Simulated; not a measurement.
## Which of these structures of GeI2 lies lowest?

Method: DFT, PBE, all-electron LAPW, scalar-relativistic.

Each cell is taken as listed (from a database or a relaxation; residual pressures are under 0.6 GPa and forces under 0.08 eV/Å), on meshes of about 0.2 Å⁻¹ spacing; energies are extrapolated to zero smearing, with no zero-point or thermal terms. Other structures, the observed one among them, may be missing from this set and lie lower. No run is spin-polarised.

Spin–orbit coupling is left out, though it moves levels of the heavy atoms by tenths of an eV or more.

Question: Order the structures by energy per atom, lowest first, and give the differences.
A.
```
Ge I
1.0
     4.30222    0.00000    0.00000
    -2.15111    3.72584    0.00000
     0.00000    0.00000    7.77126
Ge I
1 2
Direct
  0.00000 0.00000 0.00000
  0.33333 0.66667 0.22426
  0.66667 0.33333 0.77574
```
(CdI2 type, relaxed by us; 10×10×6 mesh on the primitive cell, smearing 0.08 eV, P = 0.0 GPa)
B.
```
Ge I
1.0
     0.00000    3.77931    3.77931
     3.77931    0.00000    3.77931
     3.77931    3.77931    0.00000
Ge I
1 2
Direct
  0.00000 0.00000 0.00000
  0.25000 0.25000 0.25000
  0.75000 0.75000 0.75000
```
(fluorite type, relaxed by us; 12×12×12 mesh on the primitive cell, smearing 0.05 eV, P = 0.0 GPa)

Answer: A (0 meV/atom), B (301 meV/atom).

Of two timed runs behind this (inputs of 3 atoms), the shorter took 46 s of wall time and the longer 71 s, on one thread (processor not recorded). The program was a development build.
